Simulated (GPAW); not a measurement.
Runs of GPAW 26.7.0 on GaF. It takes space group F-43m (No. 216, cubic). Conventional cell: a = 5.154 Å, b = 5.154 Å, c = 5.154 Å, α = 90.00°, β = 90.00°, γ = 90.00°. Ga (site symmetry -43m) has 4 F at 2.23 Å as nearest neighbours. Around F (site symmetry -43m) lie 4 Ga at 2.23 Å. The cell was built by a generator and needn't be a form met in nature.

```csv
task,level,potentials or basis,spin,cell,k mesh,band path,band points,spin axis theta (degrees),spin axis phi (degrees),soc after scf,gap on the mesh (eV),pressure (GPa),relaxed volume (Å³/atom)
band structure,PBEsol,"PAW data sets generated in the run's folder for this functional, pw","SOC, no magnetisation",as given,7 × 7 × 7,"GXWKGLUWLK,UX",80,0,0,second variation,-,9.3,-
relaxation of cell and atoms,revPBE,"the program's PAW data sets (release 1.2.1) made for this functional, pw",off,relaxed,9 × 9 × 9,-,-,-,-,-,2.53,0.0,23.35
relaxation of cell and atoms,RPBE,"the program's PAW data sets (release 1.2.1) made for this functional, pw",off,relaxed,9 × 9 × 9,-,-,-,-,-,2.63,0.0,23.81
band structure,BLYP,"PAW data sets generated in the run's folder for this functional, pw",off,as given,9 × 9 × 9,"GXWKGLUWLK,UX",60,-,-,-,1.26,(c),-
band structure,RPBE,"the program's PAW data sets (release 1.2.1) made for this functional, pw",off,as given,9 × 9 × 9,"GXWKGLUWLK,UX",100,-,-,-,1.00,15.6,-
band structure,PBEsol,"PAW data sets generated in the run's folder for this functional, pw",off,as given,9 × 9 × 9,"GXWKGLUWLK,UX",100,-,-,-,(a),9.3,-
relaxation of cell and atoms,PBEsol,"PAW data sets generated in the run's folder for this functional, pw",off,relaxed,9 × 9 × 9,-,-,-,-,-,1.83,0.0,20.50
band structure,revPBE,"the program's PAW data sets (release 1.2.1) made for this functional, pw",off,as given,9 × 9 × 9,"GXWKGLUWLK,UX",100,-,-,-,0.99,(b),-
```

Alike in all rows: cutoff (eV) 800; smearing fermi-dirac 0.05 eV.

Question: Fill in the values left out.

Answer: (a) 0.89; (b) 14.9; (c) 16.1.

Caveats: the data sets keep Ga 3d, Li 1s and Be 1s frozen, and some such compounds lay over 1.5 % in volume off other programs; the mesh misses the band edges, which the band path finds closer together (some runs); the real-space grid changes only in steps as the cell moves (some runs); the volume moved by over 15 % at a fixed basis, so the end points are rough (some runs); an odd mesh through Γ misses points on the zone boundary, where band edges often lie (some runs); so large a pressure means that the cell lies far from this level's equilibrium, or that cutoff or potentials fall short (some runs); spin-orbit coupling was added after a scalar SCF, so levels and gaps hold it while energy, forces, pressure and moments don't (some runs).

A k mesh can miss the band edges, and rows without SOC leave out spin-orbit coupling on Ga.

Runs at the PBE level aren't shown here.

Wall times with 2 atoms in the input: BLYP band structure, 24 s; PBEsol band structure (2 runs), 26 to 36 s each; RPBE band structure, 32 s; revPBE band structure, 33 s; revPBE cell relaxation, 79 s; PBEsol cell relaxation, 4.1 min; RPBE cell relaxation, 4.6 min. They ran on one thread of Arm Neoverse V2. This isn't a like-for-like benchmark. The hosts were shared, so the times are rough.
